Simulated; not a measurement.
# What a trial cell of Zn3CdS4 relaxes into

All numbers below come from an electronic-structure code, DFT PBE, scalar-relativistic, plane waves, PAW. Cutoff 420 eV, Γ-centred k mesh, Gaussian smearing, no spin polarisation in the final step.

Zn3CdS4 was placed on the sites of a reported BaMg4Si3 cell (P4/mmm, No. 123), with Cd in place of Ba, Zn in place of Si, S in place of Mg, at a guessed volume.

```yaml
crystal:
  lattice:
    - [4.57137, 0.00000, 0.00000]
    - [0.00000, 4.57137, 0.00000]
    - [0.00000, 0.00000, 8.54004]
  atoms:
    - { symbol: Zn, position: [0.00000, 0.00000, 0.50000] }
    - { symbol: Zn, position: [0.50000, 0.50000, 0.14270] }
    - { symbol: Zn, position: [0.50000, 0.50000, 0.85730] }
    - { symbol: Cd, position: [0.00000, 0.00000, 0.00000] }
    - { symbol: S, position: [0.00000, 0.50000, 0.31760] }
    - { symbol: S, position: [0.50000, 0.00000, 0.31760] }
    - { symbol: S, position: [0.00000, 0.50000, 0.68240] }
    - { symbol: S, position: [0.50000, 0.00000, 0.68240] }
```

Cell and atoms relax at zero pressure; the relaxation can't lower the symmetry of the start. After a coarse first stage the cell is made exact in the group found at 0.06 Å.

Formation energies are uncorrected and refer to the elements' standard structures at the same level.

Question: Describe the relaxed structure.

Answer: It keeps P4/mmm (No. 123), but not the shape of the type it started on. Conventional cell: a = 4.714 Å, c = 7.092 Å. Zn on Wyckoff site b (1 atom of the primitive cell) is coordinated by 8 S at 2.92 Å; Zn on Wyckoff site h (2 atoms of the primitive cell) has 4 S at 2.36 Å; Cd has 8 S at 2.98 Å; S has 2 Zn at 2.36 Å.

```cif
data_structure
_symmetry_space_group_name_H-M 'P4/mmm'
_symmetry_Int_Tables_number 123
_cell_length_a 4.7136
_cell_length_b 4.7136
_cell_length_c 7.0925
_cell_angle_alpha 90.000
_cell_angle_beta 90.000
_cell_angle_gamma 90.000
_cell_volume 157.58
loop_
_atom_site_label
_atom_site_type_symbol
_atom_site_symmetry_multiplicity
_atom_site_Wyckoff_symbol
_atom_site_fract_x
_atom_site_fract_y
_atom_site_fract_z
_atom_site_occupancy
Zn1 Zn 1 b 0.00000 0.00000 0.50000 1
Zn2 Zn 2 h 0.50000 0.50000 0.26180 1
Cd1 Cd 1 a 0.00000 0.00000 0.00000 1
S1 S 4 i 0.00000 0.50000 0.25797 1
```

Question: What are its volume, energy, density and gap?

Answer: The volume per atom is 19.70 Å³ and the density is 4.60 g/cm³. The energy over the elements is -0.07 eV/atom and the gap on the 8×8×6 mesh is 0 eV (a metal).

The final run used a 8×8×6 mesh on its 8-atom cell and 0.10 eV smearing. For metals, differences of a few meV/atom aren't resolved. A structure relaxed within its symmetry needn't be a true minimum.

Cost: 4 runs of about 4.7 core-minutes in all, on Arm Neoverse V2 (shared hosts).